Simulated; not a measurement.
input.yaml

```yaml
crystal:
  lattice:
    - [-1.6764703767, 1.6756109675, 1.2611253623]
    - [1.6756109675, -1.6764703767, 1.2611253623]
    - [3.021870998, 3.021870998, -1.2626993719]
  atoms:
    - { symbol: Fe, position: [0.9999500018, 4.99982e-05, 0.0], spin: 2.834 }
    - { symbol: Fe, position: [0.7500499982, 0.2499500018, 0.5], spin: 2.834 }
hamiltonian:
  xc: r2scan
  pseudopotentials:
    kind: paw
    paw:
      Fe: "pseudopotentials/Fe.paw"
basis:
  ecutwfc: 500
  fft_grid_basis: typed
kpoints:
  mp_grid: { grid: [17, 17, 9], shift: [0, 0, 0] }
magnetization:
  spin_polarized: true
scf:
  occupations: { method: fermi_dirac, width: 0.05 }
  lower_state_search: "off"
output:
  stress: true
  write_density: true
  write_potential: true
  elf: true
  volumetric_format: npy
```

and its output:

```
Engine: dft, x86_64-unknown-linux-gnu
Pseudopotentials: kind: paw
Pseudopotential: Fe, paw, valence charge 16, recommended cutoff 500 eV (meta_gga) 
Functional definition: r2SCAN
  parameter k0 = 0.174
  parameter k1 = 0.065
  parameter a1 = 4.9479
  exchange = r2scan_x(k0 = k0, k1 = k1, a1 = a1)
  correlation = r2scan_c
Crystal: 2 atoms, lattice volume = 25.546 Å³
Basis set: ecut = 500 eV, 647 PW (Γ), exchange–correlation on 80×80×144 points (64 copies of the dense FFT grid, shifted against one another)
Bands: 23, of which v1, the nominal top of the filled ones, is band 16 counted from 1 (15 counted from 0)
Symmetry: 4 space group operations
Space group: C2/c (ITA 15), of the structure as read, at distance tolerance 2.9e-5 Å
Magnetic group: BNS 15.85 (UNI 92), of the structure as read, at distance tolerance 2.9e-5 Å
k-points: 693 of 2601
Non-local potential: Fe, projectors of the file, l = 0: 3, l = 1: 2, l = 2: 3, l = 3: 1
PAW form: soft (Blöchl's): semilocal exchange-correlation on the pseudo side does not see the compensation charge
PAW frozen core: Fe, regenerated for the run's functional (the file was generated under x = pbe(κ = 0.804, μ = 0.2195149727645171), c = pbe(β = 0.06672455060314922))
PAW one-centre angular grid: Fe, 590 points (default); XC on 160 Gauss nodes
Initial density: superposition of atomic densities (chi_scale 0.1, normalization cell)
Starting moments: Σ|m| = 5.668 μB on 2 of 2 sites
Initial wavefunctions: pseudopotential atomic-orbital guess
Functional: x = r2scan, c = r2scan; τ floored in thin density (d = 2e-4 eV/Å³)
iter 1 solved again at ethr=7.24e-4 eV; its pass at ethr=3.10e-3 eV (dr2=2.32e-1 eV) is discarded
SCF iter   1: F=-8971.170140 eV  HF=-8970.395179 eV  |F-HF|=7.75e-1  |Δ(HF+E_count)|=         —  Δρ=5.19e-2 (↑1.58e-2 ↓5.19e-2)  dr2=2.32e-1  dr2_τ=2.73e-2  dr2_m=2.47e-1  M=5.525 μB ∫|m|=5.578 μB  β_m=1.00  ethr=7.24e-4  ⟨swp⟩=1.0  Hψ=173386  notcnv=0
SCF iter   2: F=-8971.483252 eV  HF=-8970.851353 eV  |F-HF|=6.32e-1  |Δ(HF+E_count)|=   4.56e-1  Δρ=2.63e-2 (↑8.79e-3 ↓2.63e-2)  dr2=6.99e-2  dr2_τ=2.26e-3  dr2_m=5.48e-2  M=5.456 μB ∫|m|=5.815 μB  β_m=1.00  ethr=7.24e-4  ⟨swp⟩=2.8  Hψ=67191  notcnv=0  defer=6  κ⁻¹=1.0e0(r=1)
SCF iter   3: F=-8971.548927 eV  HF=-8971.065280 eV  |F-HF|=4.84e-1  |Δ(HF+E_count)|=   2.14e-1  Δρ=1.05e-2 (↑7.13e-3 ↓1.05e-2)  dr2=9.11e-3  dr2_τ=2.66e-4  dr2_m=1.23e-2  M=5.456 μB ∫|m|=5.950 μB  β_m=1.00  ethr=2.18e-4  ⟨swp⟩=2.6  Hψ=70262  notcnv=0  defer=1498  κ⁻¹=2.0e-2(r=2)
SCF iter   4: F=-8971.569297 eV  HF=-8971.251996 eV  |F-HF|=3.17e-1  |Δ(HF+E_count)|=   1.87e-1  Δρ=5.25e-3 (↑5.25e-3 ↓3.19e-3)  dr2=1.30e-3  dr2_τ=3.54e-5  dr2_m=3.52e-3  M=5.475 μB ∫|m|=6.022 μB  β_m=1.00  ethr=2.85e-5  ⟨swp⟩=2.5  Hψ=70820  notcnv=0  defer=1595  κ⁻¹=1.1e-3(r=3)
SCF iter   5: F=-8971.578391 eV  HF=-8971.389586 eV  |F-HF|=1.89e-1  |Δ(HF+E_count)|=   1.38e-1  Δρ=3.14e-3 (↑3.14e-3 ↓2.00e-3)  dr2=3.01e-4  dr2_τ=1.68e-5  dr2_m=1.45e-3  M=5.497 μB ∫|m|=6.067 μB  β_m=1.00  ethr=4.07e-6  ⟨swp⟩=2.0  Hψ=65758  notcnv=0  defer=1643  κ⁻¹=2.1e-5(r=4)
```

The run was cut off at its time limit.

Run time: the r2SCAN equation of state behind this (2 atoms in its input) was stopped at its time limit after 2.7 min of wall time on one thread of Intel Xeon Platinum 8259CL (Skylake/Cascade Lake). The command was `dft run input.yaml --threads 1 --pin off --max-ram 3584MiB --backend cpu --events-out ev --progress --plain --runs-dir out`. The host was shared, and the program was a development build.
